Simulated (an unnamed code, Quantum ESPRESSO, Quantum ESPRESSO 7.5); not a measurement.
## Band edges of H-SiC-F chair, 1 layer under strain

How do the band edges of H-SiC-F chair, 1 layer move against the vacuum when the sheet is stretched?

Method: plane-wave DFT, PBE, GBRV ultrasoft pseudopotentials (geometry by the unnamed code with PAW datasets; geometry under PBE), in Quantum ESPRESSO 7.5.

### 1. The structure

The cell holds 4 atoms: 1 F, 1 C, 1 Si and 1 H. Cell: a = 3.086 Å, b = 3.086 Å, c = 18.373 Å, α = 90.0°, β = 90.0°, γ = 120.0°. Vacuum lies along c.

This sheet is a model structure: its symmetry is held, and its stability is not tested here.

### 2. Relaxation with the unnamed code

The geometry comes first, from a plane-wave PAW code, so that the later runs on this slab share one structure.

File input.yaml:

```yaml
crystal:
  lattice:
    - [3.0855, 0.0, 0.0]
    - [-1.54275, 2.6721213834, 0.0]
    - [0.0, 0.0, 18.3733333333]
  atoms:
    - { symbol: F, position: [0.6666666667, 0.3333333333, 0.4082002903] }
    - { symbol: C, position: [0.6666666667, 0.3333333333, 0.4805878084] }
    - { symbol: Si, position: [0.3333333333, 0.6666666667, 0.5145137881] }
    - { symbol: H, position: [0.3333333333, 0.6666666667, 0.5917997097] }
kpoints:
  mp_grid: { grid: [12, 12, 1] }
hamiltonian:
  xc: pbe
scf:
  occupations: { method: fermi_dirac, width: 0.05 }
  convergence: { dr2_threshold: 1.0e-08 }
efield:
  axis: 3
  dipole_correction: true
  ramp_position: 0.97
  ramp_width: 0.04
relax:
  f_tol: 0.01
  cell: { fix: [c, alpha, beta] }
output:
  write_potential: true
  write_density: true
  volumetric_format: npy
```

The run is started by

```console
$ dft run input.yaml --threads 2 --pin off --max-ram 4096MiB --backend cpu --events-out ev --progress --plain --runs-dir out
```

Numbers of over 12 decimals in the logs are rounded to 6 here.

Log:

```text
Warning: relax.cell: scf.convergence.dr2_threshold = 1e-8 eV is looser than the 4e-10 eV advised for a relaxation that steers and ends on the stress (1e-10 eV for each atom of the cell: 4). What an SCF threshold leaves in a stress goes as its square root, and in the free energy as the threshold itself, and one threshold admits the most on a small cell: [figures from the program's tests cut] Set scf.convergence.dr2_threshold to 4e-10 eV or tighter. The threshold is an SCF's pass mark: one that does not reach it within its budget of iterations ends unconverged, or closes short of it on a stop that the run arms, and scf.convergence.dr2_threshold's page says what that costs each kind of run
Engine: dft, aarch64-unknown-linux-gnu
Pseudopotentials: kind: paw
Pseudopotential: F, paw, valence charge 7, recommended cutoff 420 eV (normal), F.paw
Pseudopotential: C, paw, valence charge 4, recommended cutoff 420 eV (normal), C.paw
Pseudopotential: Si, paw, valence charge 4, recommended cutoff 420 eV (normal), Si.paw
Pseudopotential: H, paw, valence charge 1, recommended cutoff 420 eV (normal), H.paw
Functional definition: PBE
  parameter kappa = 0.804
  parameter beta = 0.066725
  exchange = pbe_x(kappa = kappa, mu = beta*pi^2/3)
  correlation = pbe_c(beta = beta)
Crystal: 4 atoms, lattice volume = 151.485 Å³
Basis set: ecut = 420 eV, 2941 PW (Γ), exchange–correlation on 48×48×250 points (8 copies of the dense FFT grid, shifted against one another)
Bands: 12, of which v1, the nominal top of the filled ones, is band 8 counted from 1 (7 counted from 0)
Symmetry: 6 space group operations
Space group: P3m1 (ITA 156), of the structure as read, at distance tolerance 5.3e-5 Å
k-points: 19 of 144 (time reversal used)
Non-local potential: F, projectors of the file, l = 0: 2, l = 1: 2, l = 2: 1
Non-local potential: C, projectors of the file, l = 0: 2, l = 1: 2, l = 2: 1
Non-local potential: Si, projectors of the file, l = 0: 2, l = 1: 2, l = 2: 2
Non-local potential: H, projectors of the file, l = 0: 2, l = 1: 1
PAW form: soft (Blöchl's): semilocal exchange-correlation on the pseudo side does not see the compensation charge
PAW one-centre angular grid: F, 110 points (default); XC on 64 Gauss nodes
PAW one-centre angular grid: C, 110 points (default); XC on 64 Gauss nodes
PAW one-centre angular grid: Si, 110 points (default); XC on 64 Gauss nodes
PAW one-centre angular grid: H, 110 points (default); XC on 64 Gauss nodes
Initial density: superposition of atomic densities (neutral atoms: chi_scale 0, normalization atom), corrected by the library's trained network
Initial wavefunctions: pseudopotential atomic-orbital guess
Functional: x = pbe(κ = 0.804, μ = 0.219515), c = pbe(β = 0.066725)
SCF iter   1: F=—  HF=-1709.511238 eV  |F-HF|=—  |Δ(HF+E_count)|=         —  Δρ=5.92e-3  dr2=1.02e-1  ethr=1.77e-3  p=0.053 e·Å  D=6.37e-2 V/Å  ΔV_dip=-1.17 eV  dr2_dipole=1.27e-2  V_vac-E_F(+/−)=3.40/4.57 eV  ⟨swp⟩=8.2  Hψ=1837  notcnv=0
efield: sawtooth ramp at fractional position 0.9700 (set: `efield.ramp_position`, or a place that a band, a saddle search or an elastic batch's reference lends), width 0.0400; the density the first Hamiltonian is built on has a dipole p = 0.053 e·Å; the dipole correction subtracts the counter field D = 6.37e-2 V/Å, which shifts the + side's vacuum level by -1.17 eV against the − side's; the planar-averaged density in the ramp window peaks in size at 2.3e-5 e/Å³
preconditioner: auto → none  [insulator: Δε(μ)=2.569 eV  Ē_g=12.099 eV  σ=0.050 eV  W_gap=1.00  n_scr=10 (ndim 8)  ℏωp=11.3 eV  f_vac=0.680  D(μ)=0.00/eV (n_scr^D=0)  ε∞_Penn≈1.9]
SCF iter   2: F=—  HF=-1709.517269 eV  |F-HF|=—  |Δ(HF+E_count)|=   6.03e-3  Δρ=8.10e-3  dr2=1.46e-1  ethr=6.39e-4  p=0.126 e·Å  D=1.51e-1 V/Å  ΔV_dip=-2.77 eV  dr2_dipole=2.29e-2  V_vac-E_F(+/−)=2.82/5.59 eV  ⟨swp⟩=3.5  Hψ=674  notcnv=0
SCF iter   3: F=—  HF=-1709.484856 eV  |F-HF|=—  |Δ(HF+E_count)|=   3.24e-2  Δρ=1.88e-3  dr2=2.60e-3  ethr=6.39e-4  p=0.086 e·Å  D=1.03e-1 V/Å  ΔV_dip=-1.90 eV  dr2_dipole=2.27e-6  V_vac-E_F(+/−)=3.30/5.20 eV  ⟨swp⟩=2.8  Hψ=498  notcnv=0
SCF iter   4: F=—  HF=-1709.485118 eV  |F-HF|=—  |Δ(HF+E_count)|=   2.61e-4  Δρ=6.57e-4  dr2=4.72e-4  ethr=1.63e-5  p=0.089 e·Å  D=1.06e-1 V/Å  ΔV_dip=-1.95 eV  dr2_dipole=1.63e-5  V_vac-E_F(+/−)=3.34/5.29 eV  ⟨swp⟩=2.5  Hψ=507  notcnv=0
SCF iter   5: F=—  HF=-1709.485284 eV  |F-HF|=—  |Δ(HF+E_count)|=   1.66e-4  Δρ=1.15e-4  dr2=1.28e-5  ethr=2.95e-6  p=0.088 e·Å  D=1.05e-1 V/Å  ΔV_dip=-1.94 eV  dr2_dipole=4.07e-7  V_vac-E_F(+/−)=3.39/5.33 eV  ⟨swp⟩=2.8  Hψ=412  notcnv=0
SCF iter   6: F=—  HF=-1709.485352 eV  |F-HF|=—  |Δ(HF+E_count)|=   6.79e-5  Δρ=3.65e-5  dr2=9.61e-7  ethr=7.98e-8  p=0.088 e·Å  D=1.05e-1 V/Å  ΔV_dip=-1.93 eV  dr2_dipole=5.00e-10  V_vac-E_F(+/−)=3.40/5.33 eV  ⟨swp⟩=2.3  Hψ=403  notcnv=0
SCF iter   7: F=—  HF=-1709.485335 eV  |F-HF|=—  |Δ(HF+E_count)|=   1.67e-5  Δρ=6.75e-6  dr2=4.56e-8  ethr=6.01e-9  p=0.088 e·Å  D=1.05e-1 V/Å  ΔV_dip=-1.93 eV  dr2_dipole=3.94e-9  V_vac-E_F(+/−)=3.40/5.33 eV  ⟨swp⟩=2.0  Hψ=402  notcnv=0
SCF iter   8: F=-1709.485335 eV  HF=-1709.485335 eV  |F-HF|=4.93e-9  |Δ(HF+E_count)|=   1.27e-7  Δρ=1.78e-6  dr2=2.62e-9  ethr=6.25e-11  p=0.088 e·Å  D=1.05e-1 V/Å  ΔV_dip=-1.93 eV  dr2_dipole=3.17e-11  V_vac-E_F(+/−)=3.40/5.33 eV  ⟨swp⟩=10.0  Hψ=1572  notcnv=0
SCF 1 converged in 8 iterations: F = -1709.485335 eV  dr2 = 2.62e-9
  greatest PAW one-centre occupation: 0.933 electrons in one spin orbital (limit 2), on the F atom at site 0 (counted from 0), in its partial waves of l = 0
relax step   1: F+E_penalty+E_count = -1709.48533502 eV  Δ(F+E_penalty+E_count) = +0.000e0 eV  max|allowed force component| = 3.685e0 eV/Å  Δτ_max = 0.0000 Å  P = +4.016 GPa  Ω = 151.485 Å³  fix = [c, alpha, beta]  reactions: c +8.005 GPa  (8 SCF iters, accepted)
Crystal: 4 atoms, lattice volume = 154.635 Å³
Basis set: ecut = 420 eV, 2977 PW (Γ), exchange–correlation on 48×48×250 points (8 copies of the dense FFT grid, shifted against one another)
Initial density: handed on by an earlier stage of this run
Initial wavefunctions: those handed on with the density
iter 1 solved again at ethr=3.66e-4 eV; its pass at ethr=3.10e-3 eV (dr2=5.85e-2 eV) is discarded
SCF iter   1: F=—  HF=-1709.696266 eV  |F-HF|=—  |Δ(HF+E_count)|=         —  Δρ=1.02e-2  dr2=5.90e-2  ethr=3.66e-4  p=0.090 e·Å  D=1.05e-1 V/Å  ΔV_dip=-1.93 eV  dr2_dipole=1.58e-3  V_vac-E_F(+/−)=3.39/5.32 eV  ⟨swp⟩=1.0  Hψ=1960  notcnv=0
[...]
relax step   8: F+E_penalty+E_count = -1709.73923382 eV  Δ(F+E_penalty+E_count) = +2.451e-4 eV  max|allowed force component| = 3.182e-3 eV/Å  Δτ_max = 0.0007 Å  P = +0.009 GPa  Ω = 158.747 Å³  energy of the carried Pulay correction = -4.700e-4 eV  fix = [c, alpha, beta]  reactions: c +0.005 GPa  (6 SCF iters, accepted)
iter 1 solved again at ethr=9.06e-7 eV; its pass at ethr=3.10e-3 eV (dr2=1.45e-4 eV) is discarded
SCF iter   1: F=—  HF=-1709.739692 eV  |F-HF|=—  |Δ(HF+E_count)|=         —  Δρ=3.46e-5  dr2=1.31e-7  ethr=9.06e-7  p=0.113 e·Å  D=1.29e-1 V/Å  ΔV_dip=-2.36 eV  dr2_dipole=1.32e-10  V_vac-E_F(+/−)=3.84/6.20 eV  ⟨swp⟩=3.5  Hψ=2508  notcnv=0
efield: sawtooth ramp at fractional position 0.9700 (set: `efield.ramp_position`, or a place that a band, a saddle search or an elastic batch's reference lends), width 0.0400; the density the first Hamiltonian is built on has a dipole p = 0.113 e·Å; the dipole correction subtracts the counter field D = 1.29e-1 V/Å, which shifts the + side's vacuum level by -2.36 eV against the − side's; the planar-averaged density in the ramp window peaks in size at 7.3e-6 e/Å³
eigensolver tolerance schedule: the retry pair's looser diagonalisation over-reported the residual by 1107.62 of it (diagonalisation noise at 0.48 of the residual, at the tolerance the schedule requests for it); recorded, not acted on — ethr = c·dr2/N_el stays at c = 1.0e-1
preconditioner: auto → none  [insulator: Δε(μ)=2.692 eV  Ē_g=11.240 eV  σ=0.050 eV  W_gap=1.00  n_scr=10 (ndim 8)  ℏωp=11.0 eV  f_vac=0.679  D(μ)=0.00/eV (n_scr^D=0)  ε∞_Penn≈2.0]
SCF iter   2: F=—  HF=-1709.739735 eV  |F-HF|=—  |Δ(HF+E_count)|=   4.28e-5  Δρ=1.65e-5  dr2=4.25e-8  ethr=8.18e-10  p=0.113 e·Å  D=1.29e-1 V/Å  ΔV_dip=-2.36 eV  dr2_dipole=5.39e-10  V_vac-E_F(+/−)=3.84/6.20 eV  ⟨swp⟩=3.3  Hψ=502  notcnv=0
SCF iter   3: F=—  HF=-1709.739789 eV  |F-HF|=—  |Δ(HF+E_count)|=   5.46e-5  Δρ=8.18e-6  dr2=3.23e-8  ethr=2.66e-10  p=0.113 e·Å  D=1.29e-1 V/Å  ΔV_dip=-2.36 eV  dr2_dipole=4.55e-9  V_vac-E_F(+/−)=3.84/6.20 eV  ⟨swp⟩=3.5  Hψ=483  notcnv=0
iter 4 met the thresholds in force, and the SCF goes on: an eigenvalue changes by 29.96 meV, over its tolerance of 3.16 meV (output.eigenvalues, Limitations)
SCF iter   4: F=-1709.739813 eV  HF=-1709.739808 eV  |F-HF|=5.10e-6  |Δ(HF+E_count)|=   1.89e-5  Δρ=2.65e-6  dr2=9.01e-9  ethr=6.25e-11  p=0.113 e·Å  D=1.29e-1 V/Å  ΔV_dip=-2.36 eV  dr2_dipole=2.18e-9  V_vac-E_F(+/−)=3.84/6.20 eV  ⟨swp⟩=11.3  Hψ=1994  notcnv=0
iter 5 met the thresholds in force, and the SCF goes on: an eigenvalue changes by 7.22 meV, over its tolerance of 3.16 meV (output.eigenvalues, Limitations)
SCF iter   5: F=-1709.739813 eV  HF=-1709.739812 eV  |F-HF|=1.13e-6  |Δ(HF+E_count)|=   3.98e-6  Δρ=8.50e-7  dr2=3.86e-10  ethr=5.63e-11  p=0.113 e·Å  D=1.29e-1 V/Å  ΔV_dip=-2.36 eV  dr2_dipole=6.38e-11  V_vac-E_F(+/−)=3.84/6.20 eV  ⟨swp⟩=9.7  Hψ=1742  notcnv=0
Mixer restart at iter 5: flushing history
SCF iter   6: F=-1709.739813 eV  HF=-1709.739813 eV  |F-HF|=3.52e-9  |Δ(HF+E_count)|=   1.13e-6  Δρ=1.18e-6  dr2=3.20e-9  ethr=2.41e-12  p=0.113 e·Å  D=1.29e-1 V/Å  ΔV_dip=-2.36 eV  dr2_dipole=5.23e-10  V_vac-E_F(+/−)=3.84/6.20 eV  ⟨swp⟩=8.3  Hψ=1718  notcnv=0
SCF 9 converged in 6 iterations: F = -1709.739813 eV  dr2 = 3.20e-9
relax step   9: F+E_penalty+E_count = -1709.73981307 eV  Δ(F+E_penalty+E_count) = -5.792e-4 eV  max|allowed force component| = 3.069e-3 eV/Å  Δτ_max = 0.0000 Å  P = +0.011 GPa  Ω = 158.747 Å³  fix = [c, alpha, beta]  reactions: c +0.005 GPa  stress off target by 1.48e-2 GPa on what of the cell is left free  SCF on the basis re-selected at this cell (its energy is not comparable with the rows above)  (6 SCF iters)
basis re-selected at this cell: Δ(F+E_penalty+E_count) = -5.792e-4 eV, ΔP = +0.003 GPa vs the last step (what re-selecting the basis moved, of the pressure what is left beyond the Pulay correction that the steps carried, after the strain that the cell walked since its last selection, with what the two solves' SCF thresholds leave and, on support functions, any second-order correction that the steps lacked; it is no m [...]
WARN: The output density's exchange-correlation potential varies sharply where the density is thin. Do not read a vacuum level from v_tot or v_xc, or from such a field of the output density. On a cell that repeats whose density bears no net charge and no dipole along the vacuum's axis use v_es (v_loc + v_h of the components); under efield.dipole_correction with no amplitude use v_es + v_field, which holds any externa [...]
SCF converged after 6 iterations
an eigenvalue changed by more than its tolerance at an iteration that met the thresholds in force, so the SCF went on 2 times, its first undamped step at iteration 5: the last check found none over its tolerance
Free energy (F): -1709.739813 eV
Harris-Foulkes:  -1709.739813 eV  (|F-HF|=3.52e-9)
Internal energy: -1709.739813 eV  (E = F + TS)
E sigma→0 (E₀):  -1709.739813 eV
Fermi energy:    -2.178204 eV
Dipole field:    D = 0.128674 V/Å  (p = 0.112884 e·Å, saw-weighted, corrected)
Work function:   Φ+ = 3.8360 eV   Φ− = 6.1998 eV
Levels:          The Fermi level and band energies are counted from a zero that moves with the ramp; work functions are not
--- Per-component energies (eV) ---
  E_band       = -180.366682
  E_kinetic    = 349.701797
  E_local      = -5911.467075  (includes V_loc(G=0)·N_el)
  E_nonlocal   = 127.149629
  E_hartree    = 2773.859738
  E_xc         = -191.459391
  E_vxc        = -219.389988  (∫ρ·V_xc dr)
  E_paw        = -812.507136  (= ΣΔE_a)
  E_vpaw       = -75.118366  (= ΣTr[D̂ρ^β])
  E_aug_tail   = 0.000798  (compensation charges beyond the density's cutoff)
  E_efield     = 0.007263  (sawtooth field / dipole correction)
  E_vefield    = 1.039077  (∫n·V_field dr)
  E_ewald      = 1954.974565
  E_smearing   = -0.000000  (= −TS)
  E_closure    = 0.000000  (closes the sum)
  Σ components = -1709.739813   (vs F -1709.739813, Δ=0.00e0)
--- Forces (eV/Å), atoms counted from 1 ---
  atom   1  F      0.00000000    -0.00000000     0.00061375
  atom   2  C      0.00000000    -0.00000000    -0.00068524
  atom   3  Si     0.00000000    -0.00000000    -0.00299684
  atom   4  H      0.00000000    -0.00000000     0.00306948
  max |Σ_I F_I| component: 1.15e-6 eV/Å
--- Stress (GPa, compression-positive) ---
        0.014825       0.000000       0.000000
        0.000000       0.014825      -0.000000
        0.000000      -0.000000       0.004675
  P = ⅓ Tr σ = 0.0114 GPa (0.114 kbar)
--- Band table (eV; the first three rows and the last of 19) ---
  k-point 0: bands = [... 4 lower, -7.8306, -7.7097, -3.5477, -3.5477, -0.8555, 1.0151, 2.4468, 3.4872]
  k-point 1: bands = [... 4 lower, -7.8681, -7.6265, -3.9718, -3.6605, -0.5968, 1.1724, 2.5897, 3.1373]
  k-point 2: bands = [... 4 lower, -7.9689, -7.5635, -4.8121, -3.9308, -0.1380, 1.4409, 2.5619, 3.1050]
  k-point 18: bands = [... 4 lower, -9.4430, -8.0613, -6.3855, -5.4287, 1.4460, 1.4674, 4.2579, 5.2832]
--- Relaxed structure (7 steps of the walk, 7 accepted, 2 SCFs on fresh bases) ---
  F+E_penalty+E_count = -1709.73981307 eV   max|allowed force component| = 3.069e-3 eV/Å   (the final SCF, on the basis selected at the relaxed cell)
  cell:  # Å, volume = 158.7469 Å³
    - [3.158591, 0, 0]
    - [-1.579295, 2.735420, 0]
    - [0, 0, 18.3733333333]
  atoms:
    - { symbol: F, position: [0.666667, 0.333333, 0.404115] }
    - { symbol: C, position: [0.666667, 0.333333, 0.481827] }
    - { symbol: Si, position: [0.333333, 0.666667, 0.513787] }
    - { symbol: H, position: [0.333333, 0.666667, 0.595373] }
```

Elapsed: 15 s, on 2 threads of Arm Neoverse V2, shared host; peak memory 0.38 GiB; 29 s of CPU time.

The steps of the relaxation:

```tsv
step	energy less that of the first step (eV)	largest force component (eV/Å)	pressure (GPa)	volume (Å³)
1	0.0000	3.6852	4.02	151.48
2	-0.1955	1.4909	1.53	154.64
3	-0.2414	0.4532	0.15	158.80
4	-0.2449	0.1118	-0.06	158.45
5	-0.2453	0.0251	-0.03	158.37
6	-0.2454	0.0012	0.00	158.25
7*	-0.2541	0.0014	0.09	158.25
8	-0.2539	0.0032	0.01	158.75
9*	-0.2545	0.0031	0.01	158.75
```

Relaxation steps marked * repeat the geometry before them on a plane-wave basis chosen anew for their cell, so energy and pressure can jump there.

Forces are held to the 6 operations that the run works with; a distortion that breaks them can't arise in this run.

```tsv
cell as run	before	after	change
a (Å)	3.086	3.159	+2.4 %
b (Å)	3.086	3.159	+2.4 %
```

The atoms that moved most (Å, along periodic axes as changes of fractional coordinates times the final cell, across vacuum about the mean position):

```tsv
atom	dx	dy	dz	length
F1	0.000	0.000	-0.075	0.075
H4	0.000	0.000	0.066	0.066
C2	0.000	0.000	0.023	0.023
Si3	0.000	0.000	-0.013	0.013
```

Final coordinates:

```cif
data_structure
_symmetry_space_group_name_H-M 'P 1'
_symmetry_Int_Tables_number 1
_cell_length_a 3.1586
_cell_length_b 3.1586
_cell_length_c 18.3733
_cell_angle_alpha 90.000
_cell_angle_beta 90.000
_cell_angle_gamma 120.000
_cell_volume 158.75
loop_
_atom_site_label
_atom_site_type_symbol
_atom_site_fract_x
_atom_site_fract_y
_atom_site_fract_z
_atom_site_occupancy
F1 F 0.66667 0.33333 0.40412 1
C2 C 0.66667 0.33333 0.48183 1
Si3 Si 0.33333 0.66667 0.51379 1
H4 H 0.33333 0.66667 0.59537 1
```

Read from the output:

* free energy: -1709.7398 eV
* Fermi energy: -2.178 eV
* gap by band count: 2.692 eV
* symmetry operations: 6
* dipole along the normal: 0.1129 e·Å
* vacuum level at the upper face over a Fermi level inside the gap: 3.836 eV
* vacuum level at the lower face over a Fermi level inside the gap: 6.200 eV

(Continued in part 2 of 2.)

[Logs are printed without paths, hosts, clocks, repeated set-up lines and the standing remarks that a program may print on its own settings, such as how far it seeks lower states.]

[Hosts, paths, dates, database ids (printed as entryN), source tags and the programs' standing remarks are cut or masked in the printed files.]

[Maps of the electrostatic potential energy from the unnamed code leave out the sawtooth potential of an applied field or a dipole correction, so their vacuum need not be flat; planar profiles and work functions include it.]
